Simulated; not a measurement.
## A series in volume scale on InP

Results calculated with an electronic-structure code, not measured. Periodic Kohn-Sham DFT of a crystal at fixed atoms, scaled to volume_scale times the given cell; pressure positive in compression, energy less spherical unpolarised free atoms, largest_vzz the field gradient of largest size among the nuclei.

The cell before it is scaled or strained (space group Fm-3m, No. 225):
```
InP
1.0
      0.0000     2.7706     2.7706
      2.7706     0.0000     2.7706
      2.7706     2.7706     0.0000
In P
1 1
Direct
  0.00000 0.00000 0.00000
  0.50000 0.50000 0.50000
```

Settings of every row: method frozen-core PAW; functional PBE; relativity scalar; k mesh 14x14x14; filling fermi-dirac; smearing width 0.08 eV; wave cutoff 420 eV; paw set soft_2.

Atom start moment: 0 on all atoms.

Limits: the cell comes from a prototype or a list of computed structures and needn't be the stable phase.

| row | volume scale | V (Å³/atom) | pressure (GPa) |
| --- | --- | --- | --- |
| 1 | 0.9405 | 20.002 | 5.232 |
| 2 | 0.98 | 20.842 | 1.562 |
| 3 | 1 | 21.267 | ? |
| 4 | 1.02 | 21.693 | -1.382 |
| 5 | 1.06 | 22.544 | -3.7 |

Question: what pressure should row 3 give?

Worked fit of pressure. Take u = (V_r/V)^(2/3) − 1 with V_r = 21.267 Å³ an atom, which is twice the finite (Eulerian) strain; such expansions in the strain, on which the Birch-Murnaghan equation of state is built, carry the rest volume and the bulk modulus. The shown rows have u = 0.04173, 0.01355, -0.01314, -0.03813. Least squares give pressure = 0.0044 + 110.535 × u + 352.23 × u² GPa; a straight line predicts inner rows, each left out in turn, worse (root mean square 0.36 against 0.011 GPa). The rows lie off it by 0.002, -0.005, 0.005, -0.002 (root mean square 0.0038 GPa). The pressure vanishes at u = -0.0000, or V = 21.27 Å³ an atom, and there the bulk modulus at fixed shape and fractions is B = −V dP/dV = (2/3)(1 + u) dP/du = 73.7 GPa. The withheld row has u = 0, so the fit gives 0.0044 + 110.535 × (0) + 352.23 × (0)² = 0.004 GPa.

The calculation gave 0.004 GPa. The fit meets it to the printed digit.

Time and hardware: 5 timed runs behind this (inputs of 2 atoms) took 2.8 to 12 s of wall time each (median 2.9 s), on one thread (processor not recorded). Launch command: `dft run input.yaml --threads 1 --pin off --max-ram 2048MiB --backend cpu --events-out ev --progress --plain --runs-dir out`. The program was a development build.
